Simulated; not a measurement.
Level of theory: DFT PBE+D3(BJ), scalar-relativistic, plane waves, PAW. Settings: cutoff 420 eV, Γ-centred meshes spaced at most about 0.3 Å⁻¹, and about 0.25 Å⁻¹ or finer for metals (2π included), Gaussian smearing. Collinear spin in cells that started with moments and kept them past the coarse steps, no spin elsewhere.

These are static total energies at zero pressure. All come from trial cells, and lower structures may exist.

Problem. These unrelaxed guesses for OF3 are each relaxed within their symmetry. Order them by the energy at which they end, lowest first.
1.

```
O F
1.0
    -2.37877    2.37877    2.37877
     2.37877   -2.37877    2.37877
     2.37877    2.37877   -2.37877
O F
1 3
Direct
  0.00000 0.00000 0.00000
  0.00000 0.50000 0.50000
  0.50000 0.00000 0.50000
  0.50000 0.50000 0.00000
```

2.

```
O F
1.0
     2.81582    0.00000    0.00000
     0.00000    2.81582    0.00000
     0.00000    0.00000    5.43776
O F
1 3
Direct
  0.00000 0.00000 0.00000
  0.50000 0.50000 0.23654
  0.50000 0.50000 0.76346
  0.00000 0.00000 0.50000
```

3.

```
O F
1.0
     3.39666    0.00000    0.00000
     0.00000    3.39666    0.00000
     0.00000    0.00000    3.25659
O F
1 3
Direct
  0.00000 0.00000 0.00000
  0.50000 0.50000 0.00000
  0.00000 0.50000 0.50000
  0.50000 0.00000 0.50000
```

4.

```
O F
1.0
     0.00000    2.73695    2.73695
     2.73695    0.00000    2.73695
     2.73695    2.73695    0.00000
O F
1 3
Direct
  0.00000 0.00000 0.00000
  0.50000 0.50000 0.50000
  0.25000 0.25000 0.25000
  0.75000 0.75000 0.75000
```

Solution. 1 (ends in Im-3m, 0 meV/atom), 2 (ends in P4/mmm, 97 meV/atom), 3 (ends in P4/mmm, 114 meV/atom), 4 (ends in Fm-3m, 143 meV/atom). Even the lowest end lies +0.82 eV/atom against the elements.

Another magnetic order may lie lower. Cells relaxed within their symmetry can be saddle points. Some structure types and database cells were kept out of the candidates from the start, so a known form may be missing.

Cost: 4 of the runs behind this (PBE+D3(BJ) cell relaxation; inputs of 4 atoms) needed 97 s to 5.5 min of wall time each, on one thread of Intel Xeon at 2.5 GHz (Skylake/Cascade Lake). Launch command: `dft run input.yaml --threads 1 --pin off --max-ram 2560MiB --backend cpu --events-out ev --progress --plain --runs-dir out`. The hosts were shared, so the times are rough. The program was a development build.
